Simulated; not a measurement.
## What a trial cell of TaPtCl relaxes into

Method: DFT PBE, scalar-relativistic, plane waves, PAW.

TaPtCl was placed on the sites of a reported KLiTe cell (P4/nmm, No. 129), with Ta in place of K, Pt in place of Li, Cl in place of Te, at a guessed volume.

Input of the last, converged step (default PAW datasets):

```yaml
crystal:
  lattice:
    - [3.8336492115, 0.0, 0.0]
    - [0.0, 3.8336492115, 0.0]
    - [0.0, 0.0, 7.6153715153]
  atoms:
    - { symbol: Ta, position: [0.5, 0.0, 0.7587486036] }
    - { symbol: Ta, position: [0.0, 0.5, 0.2412513964] }
    - { symbol: Pt, position: [0.0, 0.0, 0.0] }
    - { symbol: Pt, position: [0.5, 0.5, 0.0] }
    - { symbol: Cl, position: [0.5, 0.0, 0.4098020909] }
    - { symbol: Cl, position: [0.0, 0.5, 0.5901979091] }
basis:
  ecutwfc: 420
kpoints:
  mp_grid: { grid: [10, 10, 6] }
hamiltonian:
  xc: pbe
scf:
  occupations: { method: gaussian, width: 0.1 }
output:
  forces: true
  stress: true
  eigenvalues: true
relax:
  adjacent_minimum: "off"
  f_tol: 0.01
  max_steps: 80
  cell: { stress_tol: 0.05 }
```

Launched as:

```bash
dft run input.yaml --threads 1 --pin off --max-ram 2560MiB --backend cpu --events-out ev --progress --plain --runs-dir out
```

Time: 67 s on 1 thread of Arm Neoverse V1, on a shared host, peak memory 0.58 GiB.

End of the output:

```
SCF converged after 10 iterations
Free energy (F): -47071.184101 eV
Harris-Foulkes:  -47071.184101 eV  (|F-HF|=1.46e-11)
Internal energy: -47071.180493 eV  (E = F + TS)
E sigma→0 (E₀):  -47071.182297 eV
Entropy (-TS):   -0.003608 eV (-0.601 meV/atom)
Fermi energy:    15.737190 eV
--- Per-component energies (eV) ---
  E_band       = -814.667333
  E_kinetic    = 2323.749385
  E_local      = -7946.650442  (includes V_loc(G=0)·N_el)
  E_nonlocal   = 479.178245
  E_hartree    = 3189.887606
  E_xc         = -1174.109572
  E_vxc        = -1257.175662  (∫ρ·V_xc dr)
  E_paw        = -37016.736417  (= ΣΔE_a)
  E_vpaw       = -793.544929  (= ΣTr[D̂ρ^β])
  E_aug_tail   = 0.000859  (compensation charges beyond the density's cutoff)
  E_ewald      = -6926.500157
  E_smearing   = -0.003608  (= −TS)
  E_closure    =  0.000000  (closes the sum)
  Σ components = -47071.184101   (vs F -47071.184101, Δ=0.00e0)
--- Forces (eV/Å), atoms counted from 1 ---
  atom   1  Ta     0.00000000     0.00000000     0.00000134
  atom   2  Ta     0.00000000     0.00000000    -0.00000134
  atom   3  Pt     0.00000000     0.00000000     0.00000000
  atom   4  Pt     0.00000000     0.00000000     0.00000000
  atom   5  Cl     0.00000000     0.00000000     0.00008825
  atom   6  Cl     0.00000000     0.00000000    -0.00008825
  max |Σ_I F_I| component: 8.33e-17 eV/Å
--- Stress (GPa, compression-positive) ---
       -0.000054       0.000000       0.000000
        0.000000      -0.000054       0.000000
        0.000000       0.000000       0.001948
  P = ⅓ Tr σ = 0.0006 GPa (0.006 kbar)
--- Relaxed structure (1 steps of the walk, 1 accepted, 1 SCFs on fresh bases) ---
  F+E_penalty+E_count = -47071.18410091 eV   max|allowed force component| = 8.825e-5 eV/Å   (the final SCF, on the basis selected at the relaxed cell)
  cell:  # Å, volume = 111.9221 Å³
    - [3.833649, 0.0, 0.0]
    - [0.0, 3.833649, 0.0]
    - [0.0, 0.0, 7.615372]
  atoms:
    - { symbol: Ta, position: [0.5, 0.0, 0.758749] }
    - { symbol: Ta, position: [0.0, 0.5, 0.241251] }
    - { symbol: Pt, position: [0.0, 0.0, 0.0] }
    - { symbol: Pt, position: [0.5, 0.5, 0.0] }
    - { symbol: Cl, position: [0.5, 0.0, 0.409802] }
    - { symbol: Cl, position: [0.0, 0.5, 0.590198] }
```

Absolute energies hang on the potentials; compare differences alone.

The result has space group P4/nmm (No. 129). Ta has 4 Pt at 2.66 Å, 1 Cl at 2.66 Å and 4 Cl at 3.00 Å; Pt has 4 Ta at 2.66 Å and 4 Pt at 2.71 Å; Cl is coordinated by 1 Ta at 2.66 Å, 4 Ta at 3.00 Å and 4 Cl at 3.04 Å.

Against the elements it lies at -0.29 eV/atom. The zero of energy is the elements' standard structures at the same level (Cl₂ as a molecule); no fitted shifts are applied.

The k mesh leaves about 4 meV/atom of noise in metals. Spin–orbit coupling is left out.

A structure relaxed within its symmetry needn't be a true minimum.